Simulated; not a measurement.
# RbPbCl3: a relaxation

Aim: relax the cell and atoms of RbPbCl3.

Computed with an electronic-structure code (DFT PBE+D3(BJ), scalar-relativistic, plane waves, PAW, unless a step's input says otherwise).

Symmetry: Pm-3m, No. 221, cubic system. The conventional cell has a = 5.723 Å, b = 5.723 Å, c = 5.723 Å, α = 90.00°, β = 90.00°, γ = 90.00°. Around Rb (site symmetry m-3m) lie 12 Cl at 4.05 Å. Around Pb (site symmetry m-3m) lie 6 Cl at 2.86 Å. Cl (site symmetry 4/mmm) is surrounded by 2 Pb at 2.86 Å and 4 Rb at 4.05 Å.

Coordinates:

```cif
data_structure
_symmetry_space_group_name_H-M 'P 1'
_symmetry_Int_Tables_number 1
_cell_length_a 5.7231
_cell_length_b 5.7231
_cell_length_c 5.7231
_cell_angle_alpha 90.000
_cell_angle_beta 90.000
_cell_angle_gamma 90.000
_cell_volume 187.45
loop_
_atom_site_label
_atom_site_type_symbol
_atom_site_fract_x
_atom_site_fract_y
_atom_site_fract_z
_atom_site_occupancy
Rb1 Rb 0.50000 0.50000 0.50000 1
Pb1 Pb 0.00000 0.00000 0.00000 1
Cl1 Cl 0.50000 0.00000 0.00000 1
Cl2 Cl 0.00000 0.50000 0.00000 1
Cl3 Cl 0.00000 0.00000 0.50000 1
```

The structure comes from the Materials Project (structure only).

The structure above is the start of the run; the results belong to its end.

```
            quantity                                                                      value
        relaxed cell  a = 5.641 Å, b = 5.641 Å, c = 5.641 Å, α = 90.00°, β = 90.00°, γ = 90.00°
space group (0.01 Å)                                                            Pm-3m (No. 221)
              volume                                                              35.90 Å³/atom
     gap on the mesh                                                                    2.05 eV
```

The cell shrank by 4.2 % in volume on relaxing. Spin-orbit coupling is left out, which matters for the bands of Pb.

These are semilocal Kohn-Sham gaps, which aren't the measured quantity. Such gaps usually fall short of the measured ones; spin-orbit coupling, left out here, narrows gaps with Pb, so the two errors partly cancel.

Q: Write the input and the launch command of the relaxation that these results rest on.

A: The one used for the relaxation. It is one of several that fit.

Input file input.yaml:

```yaml
crystal:
  lattice:
    - [5.723076, 0.0, 0.0]
    - [0.0, 5.723076, 0.0]
    - [0.0, 0.0, 5.723076]
  atoms:
    - { symbol: Rb, position: [0.5, 0.5, 0.5] }
    - { symbol: Pb, position: [0.0, 0.0, 0.0] }
    - { symbol: Cl, position: [0.5, 0.0, 0.0] }
    - { symbol: Cl, position: [0.0, 0.5, 0.0] }
    - { symbol: Cl, position: [0.0, 0.0, 0.5] }
basis:
  ecutwfc: 420
kpoints:
  mp_grid: { grid: [6, 6, 6] }
hamiltonian:
  xc: pbe
  dispersion: d3bj
scf:
  occupations: { method: gaussian, width: 0.02 }
output:
  forces: true
  stress: true
  eigenvalues: true
  write_density: true
  write_potential: true
  elf: true
  volumetric_format: npy
relax:
  adjacent_minimum: "off"
  f_tol: 0.005
  max_steps: 80
  cell: { stress_tol: 0.05 }
```

On the command line:

```sh
$ dft run input.yaml --threads 1 --pin off --max-ram 2560MiB --backend cpu --events-out ev --progress --plain --runs-dir out
```

Wall-clock times with 5 atoms in the input: PBE+D3(BJ) single point, 12 s; PBE+D3(BJ) cell relaxation, 88 s. They ran on one thread of Intel Xeon at 2.5 GHz (Skylake/Cascade Lake). Each time covers all that its run computed. The hosts were shared with other jobs. The program was a development build.
